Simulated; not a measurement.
**Polymorphs of GeAs4**

The calculation used an electronic-structure code, DFT PBE, scalar-relativistic, plane waves, PAW. All cells share a 420 eV cutoff and Γ-centred k meshes spaced at most about 0.3 Å⁻¹ (about 0.25 or finer for metals, 2π included). No spin polarisation.

Energies over the elements count from the elements' standard structures at the same level, with no fitted energy shifts.

All energies are static (0 K, no zero-point motion). Only the structures computed here compete, so a lower one can exist. The k mesh leaves some 4 meV/atom of noise in the energy of each metallic cell. Weakly bound directions are ill-defined at this level, which has no dispersion term (C2, Cmm2), and this can change margins and order among such cells. Kohn–Sham gaps at this level usually fall short of measured ones. The reference form of As is held partly by dispersion forces, which this level lacks.

Invented guesses were relaxed alike, and ends that match in structure were merged. ΔE counts from the first row. Coordination counts As atoms around Ge (those within 1.25 times the shortest such distance or 1.15 times the sum of covalent radii, 1.27 where that leaves under three; the shortest distance is added where it exceeds 1.18 times the sum of covalent radii). The ends were matched against large subsets of the Crystallography Open Database and the Materials Project, so a missing match doesn't prove that a structure is unreported.

```
#                                        reached from  type and space group  atoms  Å³/atom     coordination  ΔE (meV/atom)  gap on mesh (eV)  in databases
1  a relaxed cell, shaken at random and relaxed again            C2 (No. 5)      5     26.3             Ge 4              0              0.28      no match
2                                         random cell         Cmm2 (No. 35)      5     33.9             Ge 4             45              0.59      no match
3                                   TiAu4 type (I4/m)         I4/m (No. 87)      5     23.8             Ge 4             54              0.00      no match
4                                         random cell        P3m1 (No. 156)      5     25.2             Ge 4             91              0.00      no match
5                                         random cell      I4/mmm (No. 139)      5     21.6  Ge 8 from 2.9 Å            101              0.00      no match
6                                         random cell         Cmmm (No. 65)      5     26.2             Ge 4            109              0.00      no match
7                                   LaZn4 type (Cmcm)         Cmcm (No. 63)     10     22.0             Ge 6            143              0.00      no match
```

The lowest: Space group C2 (No. 5), monoclinic, a = 10.606 Å, b = 4.651 Å, c = 6.314 Å, β = 122.2°. Around Ge lie 4 As at 2.50–2.51 Å; As on its first site has 1 Ge at 2.51 Å and 2 As at 2.57 Å; As on its second site has 1 Ge at 2.50 Å and 2 As at 2.57 Å. Its energy over the elements is +0.157 eV/atom. It can't be a ground state, since the elements alone are lower. An observed structure of this formula, if there is one, may be missing.

```cif
data_structure
_symmetry_space_group_name_H-M 'C2'
_symmetry_Int_Tables_number 5
_cell_length_a 10.6057
_cell_length_b 4.6508
_cell_length_c 6.3142
_cell_angle_alpha 90.000
_cell_angle_beta 122.219
_cell_angle_gamma 90.000
_cell_volume 263.48
loop_
_atom_site_label
_atom_site_type_symbol
_atom_site_symmetry_multiplicity
_atom_site_Wyckoff_symbol
_atom_site_fract_x
_atom_site_fract_y
_atom_site_fract_z
_atom_site_occupancy
Ge1 Ge 2 b 0.00000 0.35563 0.50000 1
As1 As 4 c 0.17107 0.75534 0.76396 1
As2 As 4 c 0.07882 0.95939 0.32710 1
```

The second: Space group Cmm2 (No. 35), orthorhombic, a = 7.388 Å, b = 9.969 Å, c = 4.607 Å. Ge is surrounded by 4 As at 2.51 Å and 4 As at 3.22–3.23 Å; around As on its first site lie 1 Ge at 2.51 Å, 2 As at 2.55 Å and 1 Ge at 3.23 Å; As on its second site is surrounded by 1 Ge at 2.51 Å, 2 As at 2.55 Å and 1 Ge at 3.22 Å. Counting As atoms around Ge, the first and the second both have Ge 4. The first and the second both hold As–As units of three or more atoms. Cells relaxed within their symmetry can be saddle points.

```
Ge As
1.0
     3.69417   -4.98458    0.00000
     3.69417    4.98458    0.00000
     0.00000    0.00000    4.60676
Ge As
1 4
Cartesian
  3.6942 0.0000 0.6560
  2.0034 0.0000 3.4053
  5.3850 0.0000 3.4053
  3.6942 1.6872 2.5201
  3.6942 -1.6872 2.5201
```

Some types were kept out of the candidates beforehand, so the set may lack a known form.
